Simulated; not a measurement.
Method: DFT PBE, scalar-relativistic, plane waves, PAW, and for the lanthanide a 4f-in-core norm-conserving potential. Settings: cutoff 770 eV, Γ-centred meshes spaced at most about 0.3 Å⁻¹, and about 0.25 Å⁻¹ or finer for metals (2π included), Gaussian smearing. No spin polarisation in the final relaxations.

These are static total energies at zero pressure.

Compare these two cells of SrErI₄, each relaxed at this level.

A.

```yaml
crystal:
  lattice:
    - [5.47734, 0.00000, 0.00000]
    - [0.00000, 5.47734, 0.00000]
    - [0.00000, 0.00000, 7.82173]
  atoms:
    - { symbol: Sr, position: [0.00000, 0.00000, 0.00000] }
    - { symbol: Er, position: [0.50000, 0.50000, 0.50000] }
    - { symbol: I, position: [0.50000, 0.00000, 0.73518] }
    - { symbol: I, position: [0.00000, 0.50000, 0.26482] }
    - { symbol: I, position: [0.50000, 0.00000, 0.26482] }
    - { symbol: I, position: [0.00000, 0.50000, 0.73518] }
```

B.

```yaml
crystal:
  lattice:
    - [0.00000, 4.99989, 4.99989]
    - [4.99989, 0.00000, 4.99989]
    - [4.99989, 4.99989, 0.00000]
  atoms:
    - { symbol: Sr, position: [0.50000, 0.50000, 0.50000] }
    - { symbol: Er, position: [0.75000, 0.75000, 0.75000] }
    - { symbol: I, position: [0.12550, 0.62350, 0.12550] }
    - { symbol: I, position: [0.12550, 0.12550, 0.62350] }
    - { symbol: I, position: [0.62350, 0.12550, 0.12550] }
    - { symbol: I, position: [0.12550, 0.12550, 0.12550] }
```

Question: Which is lower in energy, and by how much?

Answer: A is lower, by 1.25 eV/atom. A has space group P4/mmm (No. 123), 39.1 Å³/atom and no gap on its mesh; B has space group F-43m (No. 216), 41.7 Å³/atom and no gap. Counting I atoms around Er and Sr (those within 1.25 times the shortest such distance or 1.15 times the sum of covalent radii, 1.27 where that leaves under three; the shortest distance is added where it exceeds 1.18 times the sum of covalent radii), A has Sr 8, Er 8 and B has Sr 12 from 4.1 Å, Er 12 from 4.1 Å. The denser one is the lower, and pressure would at first widen the difference. In A, Sr has 8 I at 3.43 Å; Er is surrounded by 8 I at 3.30 Å; I has 2 Er at 3.30 Å, 2 Sr at 3.43 Å, 5 I at 3.68–3.87 Å and 1 I at 4.14 Å. In B, Sr has 12 I at 4.14 Å and 4 Er at 4.33 Å; Er has 12 I at 4.15 Å and 4 Sr at 4.33 Å; around I lie 6 I at 3.52–3.55 Å, 3 Sr at 4.14 Å and 3 Er at 4.15 Å. Both come from invented guesses.

Spin–orbit coupling, which can matter for I, is left out. In P4/mmm, F-43m an odd number of valence electrons (the lanthanide is held trivalent, its 4f shell in the core) allows no gap without spin; another valence of the lanthanide, a larger cell or a magnetic state could open one. A magnetic state wasn't ruled out in cells without spin, among them P4/mmm, F-43m. Cells relaxed within their symmetry can be saddle points.

The lanthanide is trivalent by construction, without f bands, f moments or other valences.

Of two of the runs behind this (PBE cell relaxation; inputs of 6 atoms), the shorter took 4.9 min of wall time and the longer 9.7 min, on one thread of Arm Neoverse V1. Launch command: `dft run input.yaml --threads 1 --pin off --max-ram 2560MiB --backend cpu --events-out ev --progress --plain --runs-dir out`. The hosts were shared, and the program was a development build.
